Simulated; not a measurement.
Space group P3m1 (No. 156). a = 2.993 Å, b = 2.993 Å, c = 15.318 Å, α = 90.00°, β = 90.00°, γ = 120.00°
```tsv
atom	site	symmetry	x	y	z
Zn	1b	3m.	0.3333	0.6667	0.7338
Zn	1c	3m.	0.6667	0.3333	0.8670
Zn	1b	3m.	0.3333	0.6667	0.4637
Zn	1a	3m.	0.0000	0.0000	0.5982
Zn	1a	3m.	0.0000	0.0000	0.9960
Zn	1b	3m.	0.3333	0.6667	0.1863
Zn	1a	3m.	0.0000	0.0000	0.3273
O	1a	3m.	0.0000	0.0000	0.1216
```

Equation of state of this Zn7O structure (not necessarily the ground state), with shape and atoms relaxed at each volume where symmetry leaves them free. It has no gap at any of these volumes. Theory: DFT PBE, scalar-relativistic, plane waves, PAW.

Cutoff 420 eV; k points 12×12×2 on the computed 8-atom cell (Γ-centred); Gaussian smearing, width 0.10 eV; no spin polarisation.

```csv
V (Å³/atom),E − E(largest V) (meV/atom),P (GPa)
13.071,28.30,10.93
13.516,3.16,7.27
13.962,-12.61,4.25
14.408,-20.76,1.87
14.853,-23.34,0.01
15.299,-21.15,-1.67
15.744,-14.52,-3.11
16.339,0.00,-4.66
```

Q: Fit a third-order Birch–Murnaghan equation, E = E0 + (9V0B0/16)·[(x − 1)³B0' + (x − 1)²(6 − 4x)] with x = (V0/V)^(2/3), to E(V).

A: V0 = 14.84 Å³/atom, B0 = 60 GPa, B0' = 5.3.

The cell was found from a proposed guess, not taken from experiment.

Of two of the runs behind this (PBE cell relaxation; inputs of 8 atoms), the shorter needed 82 s of wall time and the longer 8.2 min, on one thread of AMD EPYC (Zen 3). Launch command: `dft run input.yaml --threads 1 --pin off --max-ram 2560MiB --backend cpu --events-out ev --progress --plain --runs-dir out`. The hosts were shared with other jobs. The program was a development build.
